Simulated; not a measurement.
Two states of NiF2

```yaml
crystal:
  lattice:
    - [4.61812, 0.00000, 0.00000]
    - [0.00000, 4.61812, 0.00000]
    - [0.00000, 0.00000, 3.03573]
  atoms:
    - { symbol: Ni, position: [0.00000, 0.00000, 0.00000] }
    - { symbol: Ni, position: [0.50000, 0.50000, 0.50000] }
    - { symbol: F, position: [0.30400, 0.30400, 0.00000] }
    - { symbol: F, position: [0.69600, 0.69600, 0.00000] }
    - { symbol: F, position: [0.80400, 0.19600, 0.50000] }
    - { symbol: F, position: [0.19600, 0.80400, 0.50000] }
```

Single point with PBEsol, with U_eff = 3.07 eV on Ni d (all-electron-ortho-atomic projectors). Cutoff 420 eV, PAW datasets, 5×5×8 Γ-centred k mesh, fermi-dirac filling (width 0.1 eV).

State A: Ni1 up, Ni2 down (collinear spin). State B: Ni1 up, Ni2 up (collinear spin).

Problem. Compare the two self-consistent states.

Solution. State A is lower by 13.6 meV an atom at zero smearing.

```json
{"state": "A", "free energy (meV/atom)": "0.0", "largest moment in a small sphere (μB)": "1.67", "net moment (μB/cell)": "0.00", "gap on mesh (eV)": "3.19", "pressure (GPa)": "3.2", "largest force (eV/Å)": "0.11"}
{"state": "B", "free energy (meV/atom)": "13.6", "largest moment in a small sphere (μB)": "1.71", "net moment (μB/cell)": "4.00", "gap on mesh (eV)": "2.55", "pressure (GPa)": "3.8", "largest force (eV/Å)": "0.08"}
```

Origin: a known structure type with other elements, at an estimated volume, so it need not be a known compound. Caveats: gaps of Fe, Co and Ni magnets come out low on these datasets; an odd or shifted mesh can miss the band edges, so this level's true gap may be smaller.

Run times: of two timed runs behind this (inputs of 6 atoms), the shorter took 60 s of wall time and the longer 87 s, on one thread (processor not recorded). The program was a development build.
